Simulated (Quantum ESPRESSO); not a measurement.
Crystal: PtS.

```
CELL_PARAMETERS angstrom
0.00000 2.89541 2.89541
2.89541 0.00000 2.89541
2.89541 2.89541 0.00000
ATOMIC_POSITIONS crystal
Pt 0.00000 0.00000 0.00000
S 0.25000 0.25000 0.25000
```

The cell comes from a database or a generator and needn't be the stable form of this composition.

```yaml
Program: Quantum ESPRESSO 7.5
Task: single point
Functional: PBE
Potentials_or_basis: SSSP 1.3 efficiency PBE
Cutoff: 748 eV
Density_cutoff: 5987 eV
k_mesh: 8 × 8 × 8
Occupations: fermi-dirac, width 0.05 eV
Spin: no spin polarisation
```

On this cell: pressure -13.8 GPa; largest force zero by symmetry; band gap on the k mesh none (metal or under the smearing width).

The same run follows on a disturbed copy (atoms moved at random, drawn with an rms of 0.05 Å):

```
CELL_PARAMETERS angstrom
0.00000 2.89541 2.89541
2.89541 0.00000 2.89541
2.89541 2.89541 0.00000
ATOMIC_POSITIONS crystal
Pt 0.00257 0.99967 0.00152
S 0.24238 0.24170 0.26665
```

**Question.** What changes?

**Answer.** The energy (extrapolated to zero smearing) moves by +0.8 meV/atom; pressure -13.7 GPa; largest force 0.049 eV/Å; band gap on the k mesh none (metal or under the smearing width).

Forces on the atoms (eV/Å):
```
Pt   0.018  0.013 -0.044
S   -0.018 -0.013  0.044
```

Stress tensor (GPa, compression positive):
```
-13.66  -0.34   0.07
 -0.34 -13.67   0.12
  0.07   0.12 -13.64
```

Timing: of two timed runs behind this (PBE single point; inputs of 2 atoms), the shorter took 35 s of wall time and the longer 3.4 min, on one thread of Arm Neoverse V1. Launch command: `OMP_NUM_THREADS=1 pw.x -in pw.in > pw.out`. The hosts were shared with other jobs.
